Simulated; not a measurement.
Relaxed sheet of GaPCl$_{2}$ (a trial structure of the chair type):

```yaml
crystal:
  lattice:
    - [3.93156, 0.00000, 0.00000]
    - [-1.96578, 3.40483, 0.00000]
    - [0.00000, 0.00000, 33.98667]
  periodic: [true, true, false]
  atoms:
    - { symbol: Ga, position: [0.33333, 0.66667, 0.48236] }
    - { symbol: P, position: [0.66667, 0.33333, 0.46021] }
    - { symbol: Cl, position: [0.33333, 0.66667, 0.54551] }
    - { symbol: Cl, position: [0.66667, 0.33333, 0.39944] }
```

All numbers below come from DFT PBE+D3(BJ), scalar-relativistic, plane waves, PAW. Settings: cutoff 420 eV, Γ-centred mesh 9×9×1 on the computed 4-atom cell, Gaussian smearing of 0.02 eV; no spin polarisation. The sheet is isolated along c (Coulomb cut-off).

Atoms relax at each strain; stress is positive in compression. Unstrained: gap 1.58 eV, thickness 4.964 Å.

(1) Which strain in the plane gives ΔE (meV/cell) = 43.5, σxx (N/m) = -1.97, σyy (N/m) = -0.75?

An odd mesh misses points on the zone edge, so a gap read on it can be too wide.

## Answers

(1) Strain along x (y held) of +5 %. Stress that grows in proportion gives ΔE = ½σεA, with A = 13.39 Å² unstrained, so ε is about +5.3 %; negative stress means stretching. The gap is then 1.22 eV.

Wall times with 4 atoms in the input, where recorded: PBE+D3(BJ) cell relaxation, 32 s; PBE+D3(BJ) relaxation (3 runs), 2.9 to 6.7 min each. They ran on one thread (processor not recorded). The times give a sense of scale, and aren't a controlled comparison. The program was a development build.
